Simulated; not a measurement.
Structure: InAs, 4H polytype, at its r2SCAN minimum. It is hexagonal, P6_3mc (No. 186); a = 4.315 Å, c = 14.132 Å in the conventional setting, 28.49 Å³ an atom. Around In lie 4 As at 2.64 Å; around In lie 4 As at 2.64–2.65 Å; around As lie 4 In at 2.64 Å; around As lie 4 In at 2.64–2.65 Å.

```
In As
1.0
     4.31544    0.00000    0.00000
    -2.15772    3.73728    0.00000
     0.00000    0.00000   14.13188
In As
4 4
Direct
  0.00000 0.00000 0.00014
  0.33333 0.66667 0.24998
  0.00000 0.00000 0.50014
  0.66667 0.33333 0.74998
  0.00000 0.00000 0.18716
  0.33333 0.66667 0.43772
  0.00000 0.00000 0.68716
  0.66667 0.33333 0.93772
```

3 runs of a plane-wave code on this cell differ in the functional (and in the settings that go with it). Levels are in eV from each run's valence top; v1 is the last filled band, c1 the first empty one.

Run A, mean stress +2.0 GPa (compression positive):

| point | v4 | v3 | v2 | v1 | c1 | c2 |
| --- | --- | --- | --- | --- | --- | --- |
| Γ | -0.53 | -0.34 | -0.05 | 0.00 | 0.00 | 0.78 |
| M | -1.69 | -1.69 | -1.22 | -0.96 | 1.05 | 1.31 |
| K | -2.44 | -1.86 | -1.86 | -1.40 | 2.16 | 2.85 |

Run B, mean stress 0.0 GPa (compression positive):

| point | v4 | v3 | v2 | v1 | c1 | c2 |
| --- | --- | --- | --- | --- | --- | --- |
| Γ | -0.55 | -0.06 | 0.00 | 0.00 | 0.11 | 1.14 |
| M | -1.74 | -1.74 | -1.26 | -0.99 | 1.39 | 1.60 |
| K | -2.50 | -1.92 | -1.92 | -1.44 | 2.52 | 3.19 |

Run C, mean stress 0.0 GPa (compression positive):

| point | v4 | v3 | v2 | v1 | c1 | c2 |
| --- | --- | --- | --- | --- | --- | --- |
| Γ | -0.58 | -0.06 | 0.00 | 0.00 | 0.38 | 1.44 |
| M | -1.84 | -1.84 | -1.33 | -1.06 | 1.69 | 1.92 |
| K | -2.66 | -2.03 | -2.03 | -1.53 | 2.86 | 3.58 |

Question: Match the runs to PBE, r2SCAN, HSE06.

Answer: A is PBE, B is r2SCAN, C is HSE06. In order of the gap: PBE 0, r2SCAN 0.11, HSE06 0.38 eV.

The calculation is spin-unpolarised, and the structure need not be a phase that has been made.

No spin-orbit coupling is included; it can move band edges with weight on the heavy atoms by tenths of an eV.

The stress of a hybrid is loosely converged in these runs.

Gaps or overlaps of about a tenth of an eV are at the limit of these meshes: between the points read a gap can be smaller or closed.

The meshes of the hybrids are coarse, so their gaps aren't converged to the digits shown.

Wall time of the runs with 8 atoms in the input: PBE relaxation, 24 s on 2 threads; PBE band structure, 38 s on 2 threads; r2SCAN single point, 43 s on 2 threads; r2SCAN relaxation, 71 s on 2 threads; HSE06 single point, 1.7 min on one NVIDIA H100 GPU, with 2 threads. They ran on 2 threads of AMD EPYC 7R13 (Zen 3), plus one NVIDIA H100 GPU for one of the runs. Each time covers all that its run computed. The hosts were shared, and the program was a development build.
